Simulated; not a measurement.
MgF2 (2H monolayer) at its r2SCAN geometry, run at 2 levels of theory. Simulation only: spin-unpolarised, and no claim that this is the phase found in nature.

The PBE0 input:
```yaml
crystal:
  lattice:
    - [2.9374049583, 0.0, 0.0]
    - [-1.4687024792, 2.5438673151, 0.0]
    - [0.0, 0.0, 28.41646792]
  atoms:
    - { symbol: Mg, position: [0.3333333333, 0.6666666667, 0.3167177577] }
    - { symbol: F, position: [0.6666666667, 0.3333333333, 0.3563156436] }
    - { symbol: F, position: [0.6666666667, 0.3333333333, 0.2771198717] }
  periodic: [true, true, false]
kpoints:
  mp_grid: { grid: [9, 9, 1] }
  band_path:
    path: [[0.0, 0.0, 0.0], [0.5, 0.0, 0.0], [0.3333333333, 0.3333333333, 0.0]]
    npoints: 1
hamiltonian:
  xc: pbe0
scf:
  occupations: { method: fixed }
  n_extra_bands: 4
output:
  forces: true
  stress: true
  eigenvalues: true
```

Main results, then, where recorded, the levels near the gap in eV from the Fermi energy (columns number the bands from 0), one row a point of the path (Γ, M, K):
```
Crystal: 3 atoms, lattice volume = 212.338 Å³
Symmetry: 12 space group operations
Space group: P-6m2 (ITA 187)
```
```
Basis set: ecut = 420 eV, 4115 PW (Γ)
Bands: 16, of which v1, the nominal top of the filled ones, is band 12 counted from 1 (11 counted from 0)
k-points: 12 of 81 (time reversal used)
Exchange kernel: α = 0.2500, full range, Wigner–Seitz truncation, v(0) = 22898.6202 eV·Å³, q-mesh 9×9×1
hybrid outer 1: dexx = +7.758e-3 eV, tail = 6.44e-5 eV
hybrid outer 2: dexx = +4.285e-7 eV, tail = 2.50e-8 eV, Δε = 2.69e-3 eV, ΔF = 8.32e-3 eV/Å
hybrid outer 3: dexx = +2.273e-10 eV, tail = 1.98e-10 eV, Δε = 4.71e-5 eV, ΔF = 6.67e-5 eV/Å
Free energy (F): -3544.675803 eV
Fermi energy:    -12.066448 eV
--- Forces (eV/Å), atoms counted from 1 ---
  atom   1  Mg      0.00000      0.00000      0.00000
  atom   2  F       0.00000      0.00000    -0.07067
  atom   3  F       0.00000      0.00000      0.07067
--- 2D stress c σ (N/m, compression-positive) ---
        0.422655       0.000000       0.000000
        0.000000       0.422655       0.000000
        0.000000       0.000000       0.000000
  P = ½ c Tr σ = 0.4227 N/m
```
```tsv
band_7	band_8	band_9	band_10	band_11	band_12	band_13	band_14
-1.189	-1.189	-0.644	-0.644	-0.301	9.042	11.786	12.149
-2.640	-2.443	-1.583	-1.059	-0.032	12.319	16.022	17.227
-2.797	-2.559	-1.974	-1.870	0.000	12.828	17.178	18.481
```

The PBE0 gap is indirect, 9.04 eV (K to Γ), below the direct gap of 9.34 eV at Γ.

Task: In the first input these blocks are replaced (the band path and keys that only write files left aside):
```yaml
hamiltonian:
  xc: r2scan0
```
What comes out?

Result:
```
Basis set: ecut = 500 eV, 5455 PW (Γ)
Bands: 16, of which v1, the nominal top of the filled ones, is band 12 counted from 1 (11 counted from 0)
k-points: 12 of 81 (time reversal used)
Exchange kernel: α = 0.2500, full range, Wigner–Seitz truncation, v(0) = 22898.6202 eV·Å³, q-mesh 9×9×1
hybrid outer 1: dexx = +3.563e-3 eV, tail = 3.07e-5 eV
hybrid outer 2: dexx = +2.764e-7 eV, tail = 1.06e-8 eV, Δε = 1.88e-3 eV, ΔF = 2.12e-3 eV/Å
Free energy (F): -3549.169128 eV
Fermi energy:    -12.479047 eV
--- Forces (eV/Å), atoms counted from 1 ---
  atom   1  Mg      0.00000      0.00000      0.00000
  atom   2  F       0.00000      0.00000    -0.26137
  atom   3  F       0.00000      0.00000      0.26137
--- 2D stress c σ (N/m, compression-positive) ---
       -0.821498       0.000000       0.000000
        0.000000      -0.821498       0.000000
        0.000000       0.000000       0.000000
  P = ½ c Tr σ = -0.8215 N/m
```
```tsv
band_7	band_8	band_9	band_10	band_11	band_12	band_13	band_14
-1.191	-1.191	-0.641	-0.641	-0.294	9.634	12.440	12.671
-2.654	-2.442	-1.586	-1.059	-0.031	12.862	16.844	17.959
-2.779	-2.576	-1.977	-1.865	0.000	13.369	18.029	19.259
```
r2SCAN0 gives an indirect gap of 9.63 eV, from K to Γ; the least direct gap is 9.93 eV at Γ. The mean in-plane stress at these positions is -0.8 N/m, compression counted positive. The stress of a hybrid is loosely converged here.

Totals of different functionals can't be compared.

The meshes of the hybrids are coarse, so their gaps aren't converged to the digits shown.

Wall-clock times with 3 atoms in the input: PBE band structure, 5.3 s on 2 threads; r2SCAN relaxation, 18 s on one NVIDIA H100 GPU, with 2 threads; PBE0 single point, 48 s on one NVIDIA H100 GPU, with 2 threads; r2SCAN0 single point, 80 s on one NVIDIA H100 GPU, with 2 threads; PBE relaxation, 83 s on one NVIDIA H100 GPU, with 2 threads. They ran on 2 threads of AMD EPYC 7R13 (Zen 3), plus one NVIDIA H100 GPU for 4 of the runs. This isn't a like-for-like benchmark. The hosts were shared with other jobs. The program was a development build.
